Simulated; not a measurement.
Relaxing platinum (omega (AlB2-type))

Method: DFT, RPBE, plane waves (420 eV) with PAW, scalar-relativistic. (PAW data from PBE, frozen cores regenerated.)

k-point mesh 8×8×12, Fermi-Dirac smearing 0.1 eV, no spin polarisation. Cell and atoms relax.

Starting structure:

```yaml
crystal:
  lattice:
    - [4.4020276304, 0.0, 0.0]
    - [-2.2010138152, 3.8122677561, 0.0]
    - [0.0, 0.0, 2.6984429374]
  atoms:
    - { symbol: Pt, position: [0.0, 0.0, 0.0] }
    - { symbol: Pt, position: [0.3333333333, 0.6666666667, 0.5] }
    - { symbol: Pt, position: [0.6666666667, 0.3333333333, 0.5] }
hamiltonian:
  xc: rpbe
  pseudopotentials:
    kind: paw
    paw:
      Pt: "pseudopotentials/Pt.paw"
basis:
  ecutwfc: 420
  fft_grid_basis: typed
kpoints:
  mp_grid: { grid: [8, 8, 12], shift: [0, 0, 0] }
magnetization:
  spin_polarized: false
scf:
  occupations: { method: fermi_dirac, width: 0.1 }
relax:
  max_steps: 60
  f_tol: 0.01
  cell: {}
```

Question: What cell does the relaxation end in?

Answer: P6/mmm with a = 4.561 Å, c = 2.719 Å (c/a = 0.596); 16.33 Å³ per atom against 15.09 at the start (8.2 %).

Question: How much energy does the relaxation gain?

Answer: 84.5 meV per atom.

Time and hardware: the RPBE relaxation behind this (3 atoms in its input) needed 14 s on 2 threads (processor not recorded). The program was a development build.
